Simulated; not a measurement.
Level of theory: DFT PBE, scalar-relativistic, plane waves, PAW. Settings: cutoff 420 eV, Γ-centred meshes spaced at most about 0.3 Å⁻¹, and about 0.25 Å⁻¹ or finer for metals (2π included), Gaussian smearing. No spin polarisation in the final relaxations.

Temperature and zero-point effects are left out. All come from trial cells, and lower structures may exist.

Question: These unrelaxed guesses for InSb2 are each relaxed within their symmetry. Order them by the energy at which they end, lowest first.
A.

```cif
data_structure
_symmetry_space_group_name_H-M 'P4/mmm'
_symmetry_Int_Tables_number 123
_cell_length_a 3.3502
_cell_length_b 3.3502
_cell_length_c 8.1656
_cell_angle_alpha 90.000
_cell_angle_beta 90.000
_cell_angle_gamma 90.000
_cell_volume 91.65
loop_
_atom_site_label
_atom_site_type_symbol
_atom_site_symmetry_multiplicity
_atom_site_Wyckoff_symbol
_atom_site_fract_x
_atom_site_fract_y
_atom_site_fract_z
_atom_site_occupancy
In1 In 1 d 0.50000 0.50000 0.50000 1
Sb1 Sb 2 g 0.00000 0.00000 0.84023 1
```

B.

```cif
data_structure
_symmetry_space_group_name_H-M 'P4/mmm'
_symmetry_Int_Tables_number 123
_cell_length_a 5.1210
_cell_length_b 5.1210
_cell_length_c 3.1488
_cell_angle_alpha 90.000
_cell_angle_beta 90.000
_cell_angle_gamma 90.000
_cell_volume 82.57
loop_
_atom_site_label
_atom_site_type_symbol
_atom_site_symmetry_multiplicity
_atom_site_Wyckoff_symbol
_atom_site_fract_x
_atom_site_fract_y
_atom_site_fract_z
_atom_site_occupancy
In1 In 1 a 0.00000 0.00000 0.00000 1
Sb1 Sb 2 e 0.50000 0.00000 0.50000 1
```

C.

```cif
data_structure
_symmetry_space_group_name_H-M 'Fm-3m'
_symmetry_Int_Tables_number 225
_cell_length_a 6.9041
_cell_length_b 6.9041
_cell_length_c 6.9041
_cell_angle_alpha 90.000
_cell_angle_beta 90.000
_cell_angle_gamma 90.000
_cell_volume 329.09
loop_
_atom_site_label
_atom_site_type_symbol
_atom_site_symmetry_multiplicity
_atom_site_Wyckoff_symbol
_atom_site_fract_x
_atom_site_fract_y
_atom_site_fract_z
_atom_site_occupancy
In1 In 4 a 0.00000 0.00000 0.00000 1
Sb1 Sb 8 c 0.25000 0.75000 0.75000 1
```

D.

```cif
data_structure
_symmetry_space_group_name_H-M 'P6/mmm'
_symmetry_Int_Tables_number 191
_cell_length_a 5.1655
_cell_length_b 5.1655
_cell_length_c 3.6586
_cell_angle_alpha 90.000
_cell_angle_beta 90.000
_cell_angle_gamma 120.000
_cell_volume 84.54
loop_
_atom_site_label
_atom_site_type_symbol
_atom_site_symmetry_multiplicity
_atom_site_Wyckoff_symbol
_atom_site_fract_x
_atom_site_fract_y
_atom_site_fract_z
_atom_site_occupancy
In1 In 1 a 0.00000 0.00000 0.00000 1
Sb1 Sb 2 d 0.66667 0.33333 0.50000 1
```

Answer: A (ends in P4/mmm, 0 meV/atom), D (ends in P6/mmm, 20 meV/atom), B (ends in P4/mmm, 65 meV/atom), C (ends in Fm-3m, fluorite type, 176 meV/atom). Even the lowest end lies +0.07 eV/atom against the elements.

Spin–orbit coupling, which can matter for Sb, is left out. Cells relaxed within their symmetry can be saddle points. Some candidate types were left out of the draw beforehand, so a known form may be missing.

Cost: 4 of the runs behind this (PBE cell relaxation; inputs of 3 atoms) took 27 s to 1.8 min of wall time each, on one thread of Arm Neoverse V2. Launch command: `dft run input.yaml --threads 1 --pin off --max-ram 2560MiB --backend cpu --events-out ev --progress --plain --runs-dir out`. The hosts were shared, so the times are rough. The program was a development build.
